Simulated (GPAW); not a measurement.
The system is VSe.

```xyz
2
Lattice="0.0000 3.0265 3.0265 3.0265 0.0000 3.0265 3.0265 3.0265 0.0000" Properties=species:S:1:pos:R:3 pbc="T T T"
V     0.0000    0.0000    0.0000
Se    1.5133    1.5133    1.5133
```

The cell comes from a database or a generator and needn't be the stable form of this composition.

Base run:

```yaml
Program: GPAW 26.7.0
Functional: PBEsol
Potentials_or_basis: PAW data sets generated in the run's folder for this functional
Cutoff: 600 eV
Basis: pw
k_mesh: 5 × 5 × 5
Occupations: gaussian, width 0.05 eV
Spin: collinear spin, ferromagnetic start
Starting_moments: "[2.0, 0.0] μB"
Hubbard_terms: V d U = 4 eV
```

Its results: band gap on the k mesh none (metal or under the smearing width); pressure -5.2 GPa; net moment 3.00 μB per cell; site moments V +2.65; Se -0.13 μB.

Problem. The run is repeated on the same cell with these changes: hubbard terms from V d U = 4 eV to V d U = 2 eV. What comes out?

Solution. Band gap on the k mesh none (metal or under the smearing width); pressure -6.8 GPa; net moment 3.00 μB per cell; site moments V +2.61; Se -0.13 μB.

Not every run made on this cell is shown here.

Two timed runs behind this (PBEsol+U single point; inputs of 2 atoms) took 16 s of wall time each, on one thread of Arm Neoverse V2. The hosts were shared with other jobs, which can slow a run.
